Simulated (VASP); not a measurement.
PtRh:

```
Rh Pt
1.0
     0.00000    2.58333    2.58333
     2.58333    0.00000    2.58333
     2.58333    2.58333    0.00000
Rh Pt
1 1
Cartesian
  2.5833 2.5833 2.5833
  0.0000 0.0000 0.0000
```

The cell was built by a generator and needn't be a form met in nature.

```yaml
Program: VASP 6.6.1
Task: relaxation of cell and atoms
Functional: LDA
Potentials_or_basis: VASP PAW LDA potentials, release 64 (Rh_pv, Pt)
Cutoff: 700 eV
k_mesh: 9 × 9 × 9
Occupations: fermi-dirac, width 0.05 eV
Spin: no spin polarisation
```

At the start: pressure -12.0 GPa; volume 17.24 Å³/atom.

**Question.** How do energy, volume and symmetry change on relaxing?

**Answer.** Over 7 steps the energy falls by 40.8 meV/atom and the volume is 16.22 Å³/atom (-5.9 %); space group Fm-3m (No. 225, to 0.05 Å).

The path:
| step | energy change (eV) | largest force (eV/Å) | pressure (GPa) | volume (Å³) |
| --- | --- | --- | --- | --- |
| 1 | 0.0000 | 0.0000 | -12.02 | 34.48 |
| 2 | 0.3853 | 0.0000 | 42.50 | 28.42 |
| 3 | -0.0815 | 0.0000 | -0.66 | 32.53 |
| 4 | -0.0816 | 0.0000 | -0.14 | 32.45 |
| 5 | -0.0816 | 0.0000 | 0.17 | 32.41 |
| 6 | -0.0816 | 0.0000 | -0.35 | 32.48 |
| 7 | -0.0817 | 0.0000 | 0.01 | 32.44 |

Final structure:
```
CELL_PARAMETERS angstrom
0.00000 2.53123 2.53123
2.53123 0.00000 2.53123
2.53123 2.53123 0.00000
ATOMIC_POSITIONS crystal
Rh 0.50000 0.50000 0.50000
Pt 0.00000 0.00000 0.00000
```

Timing: the LDA cell relaxation behind this (2 atoms in its input) needed 79 s of wall time on one MPI rank of Intel Xeon 6975P-C (Granite Rapids). Command: `mpirun -np 1 vasp_std > vasp.out`. The host was shared with other jobs.
